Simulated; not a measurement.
## Zn₃CdS₄: relaxed-ion elastic tensor

The calculation used DFT PBE, scalar-relativistic, plane waves, PAW. Plane waves to 420 eV; Γ-centred k mesh 8×4×6; fixed occupations. No spin polarisation.

Relaxed structure:
```
Zn Cd S
1.0
     3.91760    0.00000    0.00000
     0.00000    7.87658    0.00000
     0.00000    0.00000    5.57330
Zn Cd S
3 1 4
Direct
  0.50000 0.25945 0.49951
  0.00000 0.50000 0.99907
  0.50000 0.74055 0.49951
  0.00000 0.00000 0.99799
  0.50000 0.00000 0.28642
  0.00000 0.26506 0.73804
  0.50000 0.50000 0.24142
  0.00000 0.73494 0.73804
```

The structure comes from a generated guess, relaxed at this level; another structure or a mixture of phases may lie lower.

(1) Give the relaxed-ion elastic constants (GPa, Voigt order xx yy zz yz xz xy, on the Cartesian axes of the cell above).

(2) Is the crystal stable against homogeneous strain?

(3) And the moduli of a polycrystal (Hill averages)?

## Answers

(1)
```
107.7  30.6  52.2   0.0   0.0   0.0
 30.6 111.4  54.4   0.0   0.0   0.0
 52.2  54.4  88.1   0.0   0.0   0.0
  0.0   0.0   0.0  39.1   0.0   0.0
  0.0   0.0   0.0   0.0  38.9   0.0
  0.0   0.0   0.0   0.0   0.0  17.0
```

(2) Yes: the least eigenvalue of the tensor is 17.0 GPa.

(3) B = 65 GPa, G = 28 GPa, E = 74 GPa, ν = 0.31.

The PBE elastic-constant run behind this (8 atoms in its input) took 11 min of wall time on 4 threads of Intel Xeon 6975P-C (Granite Rapids), with a peak memory of 1.1 GiB. The command was `dft run input.yaml --threads 4 --pin off --max-ram 8192MiB --backend cpu --events-out ev --progress --plain --runs-dir out`. The host was shared with other jobs. The program was a development build.
